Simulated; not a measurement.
Molecular dynamics on a 2×2×1 supercell (16 atoms) of CaSe (NiAs type), relaxed with r2SCAN. Forces come from PBE in a PAW code: Langevin thermostat and barostat (NPT), 600 K, steps of 2 fs. Spin polarisation is off, nuclei are classical, and the run is far too short for thermal averages. The structure comes from a prototype and may be hypothetical.

```yaml
crystal:
  lattice:
    - [8.2633643626, 0.0, 0.0]
    - [-4.1316821813, 7.1562834587, 0.0]
    - [0.0, 0.0, 7.1625031895]
  atoms:
    - { symbol: Ca, position: [0.0, 0.0, 0.0] }
    - { symbol: Ca, position: [0.0, 0.0, 0.5] }
    - { symbol: Se, position: [0.1666666667, 0.3333333333, 0.25] }
    - { symbol: Se, position: [0.3333333333, 0.1666666667, 0.75] }
    - { symbol: Ca, position: [0.0, 0.5, 0.0] }
    - { symbol: Ca, position: [0.0, 0.5, 0.5] }
    - { symbol: Se, position: [0.1666666667, 0.8333333333, 0.25] }
    - { symbol: Se, position: [0.3333333333, 0.6666666667, 0.75] }
    - { symbol: Ca, position: [0.5, 0.0, 0.0] }
    - { symbol: Ca, position: [0.5, 0.0, 0.5] }
    - { symbol: Se, position: [0.6666666667, 0.3333333333, 0.25] }
    - { symbol: Se, position: [0.8333333333, 0.1666666667, 0.75] }
    - { symbol: Ca, position: [0.5, 0.5, 0.0] }
    - { symbol: Ca, position: [0.5, 0.5, 0.5] }
    - { symbol: Se, position: [0.6666666667, 0.8333333333, 0.25] }
    - { symbol: Se, position: [0.8333333333, 0.6666666667, 0.75] }
kpoints:
  mp_grid: { grid: [3, 3, 3] }
hamiltonian:
  xc: pbe
scf:
  occupations: { method: fermi_dirac, width: 0.052 }
md:
  ensemble: npt_langevin
  temperature: 600
  timestep: 2.0
  n_steps: 40
  initial_velocities: maxwell_boltzmann
  seed: 6362
```

Run as `dft run input.yaml --threads 4 --pin off --max-ram 3686MiB --backend cpu --events-out ev --progress --plain --runs-dir out`. It ended after 7.6 min on 4 threads of Arm Neoverse V2 (shared host), load about 0.2 per core; peak host memory 2 GiB.

```csv
step,t (fs),T (K),free energy F from step 0 (meV/atom),kinetic energy (meV/atom),pressure (GPa),volume (Å³/atom),largest force (eV/Å)
0,0,562,0.0,72.7,0.92,26.47,0.00
1,2,551,0.2,71.3,0.93,26.47,0.08
2,4,526,0.9,68.0,0.92,26.47,0.17
3,6,525,1.9,67.8,0.92,26.48,0.24
4,8,512,3.3,66.2,0.93,26.48,0.31
5,10,473,4.9,61.2,0.93,26.48,0.38
6,12,489,6.7,63.2,0.95,26.49,0.44
7,14,497,8.8,64.3,0.97,26.50,0.49
8,16,492,11.2,63.6,0.99,26.51,0.54
9,18,486,13.8,62.8,1.00,26.52,0.59
10,20,479,16.5,61.9,1.00,26.54,0.63
11,22,510,19.3,65.9,1.03,26.56,0.66
12,24,518,22.3,66.9,1.06,26.56,0.69
13,26,512,25.3,66.2,1.09,26.57,0.71
14,28,482,28.2,62.4,1.10,26.58,0.75
15,30,454,31.1,58.7,1.10,26.59,0.80
16,32,417,33.7,53.9,1.07,26.62,0.85
17,34,377,36.1,48.8,1.03,26.64,0.90
18,36,335,38.5,43.3,0.99,26.67,0.95
19,38,285,40.6,36.9,0.95,26.69,0.98
20,40,287,42.7,37.1,0.93,26.72,0.99
21,42,296,44.8,38.3,0.91,26.75,1.01
22,44,307,47.0,39.7,0.90,26.78,1.02
23,46,274,49.0,35.4,0.84,26.81,1.03
24,48,236,50.8,30.5,0.77,26.86,1.04
25,50,237,52.4,30.7,0.72,26.90,1.04
26,52,215,53.8,27.8,0.64,26.95,1.05
27,54,247,55.2,31.9,0.59,26.99,1.05
```

The temperature starts at 562 K, is lowest at step 26 (215 K, 52 fs) and ends at 247 K. The thermostat hasn't had time to restore it. The atoms start on their lattice sites with kinetic energy alone, so much of it first passes into potential energy. The job's limit cut the run after 27 of 40 steps.

Positions (Å) and forces (eV/Å) at step 27:
```
cell (Å): 8.317 0.000 0.000; -4.159 7.203 0.000; 0.000 0.000 7.209
Ca   0.068   0.145  -0.128    -0.164  -0.361   0.379
Ca   0.181  -0.011   3.520    -0.593   0.280   0.545
Se  -0.212   2.332   1.932     0.762   0.366  -0.621
Se   2.188   1.237   5.491     0.062  -0.013  -0.268
Ca  -2.077   3.527  -0.003    -0.004   0.177  -0.169
Ca  -2.114   3.715   3.571    -0.002  -0.385   0.364
Se  -2.151   6.045   1.824     0.496  -0.432  -0.777
Se   0.090   4.744   5.423    -0.364  -0.092   0.224
Ca   4.404  -0.035  -0.172    -0.471  -0.258   0.584
Ca   4.120  -0.088   3.449     0.229  -0.157   0.663
Se   4.168   2.213   1.910     0.029   0.742  -0.552
Se   6.233   1.043   5.266     0.355   0.737   0.188
Ca   2.203   3.476   0.182    -0.255   0.342  -0.283
Ca   2.125   3.708   3.690    -0.014  -0.517   0.211
Se   2.186   5.939   1.988    -0.176   0.048  -0.985
Se   4.204   4.924   5.369     0.110  -0.476   0.498
```
